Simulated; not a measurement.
# Density of states of TiI$_{2}$

```cif
data_structure
_symmetry_space_group_name_H-M 'P 1'
_symmetry_Int_Tables_number 1
_cell_length_a 3.8529
_cell_length_b 3.8529
_cell_length_c 7.8257
_cell_angle_alpha 90.000
_cell_angle_beta 90.000
_cell_angle_gamma 120.000
_cell_volume 100.61
loop_
_atom_site_label
_atom_site_type_symbol
_atom_site_fract_x
_atom_site_fract_y
_atom_site_fract_z
_atom_site_occupancy
Ti1 Ti 0.00000 0.00000 0.00000 1
I1 I 0.33333 0.66667 0.22501 1
I2 I 0.66667 0.33333 0.77499 1
```

The runs use the primitive cell with vectors (3.853, 0.000, 0.000), (-1.926, 3.337, 0.000), (0.000, 0.000, 7.826) Å, to which the k mesh refers.

The cell was built from the CdI2 type and relaxed in the same program, and has space group P-3m1; it needn't be a known or the stable phase.

Spin–orbit coupling is left out, though it moves levels of the heavy atoms by tenths of an eV or more.

The calculation used DFT, PBE, all-electron LAPW, scalar-relativistic.

Sampling and basis: a Γ-centred 12×12×7 k mesh, Fermi–Dirac smearing of 0.05 eV, basis error target 1 meV/atom, no spin polarisation.

States per eV and cell, averaged over 0.6 eV, from -6.4 to 2.4 eV, with energies (bin centres) from the Fermi level; empty bins are left out. The partial columns, the largest 3 alone, are projections on Löwdin-orthogonalised atomic shells (those that the program's projection atoms carry: the occupied ones and, for some elements, an empty d or f shell; other empty shells have no column), summed over atoms of an element. Weights on diffuse s and p shells depend on that basis and aren't pure angular character.

```tsv
E (eV)	total	I 5p	Ti 3d	Ti 4s
-6.2	1.41	1.09	0.10	0.18
-5.6	3.97	3.37	0.19	0.26
-5.0	1.60	1.39	0.17	0.02
-4.4	4.22	3.63	0.47	0.03
-3.8	5.48	4.66	0.70	0.02
-3.2	2.54	2.19	0.30	0.01
-2.6	0.67	0.61	0.05	0.00
-2.0	0.11	0.10	0.00	0.00
-0.8	0.97	0.07	0.85	0.00
-0.2	2.93	0.23	2.57	0.01
0.4	4.27	0.29	3.86	0.02
1.0	4.50	0.55	3.71	0.04
1.6	3.94	0.82	2.83	0.04
2.2	0.05	0.01	0.04	0.00
```

Question: Which of the resolved shells contributes most within 0.3 eV of the Fermi level?

Answer: Ti 3d, with 88 % of all states there; I 5p follows with 8 %.

Time and hardware: the run behind this (3 atoms in its input) took 1.7 min of wall time on one thread (processor not recorded). The program was a development build.
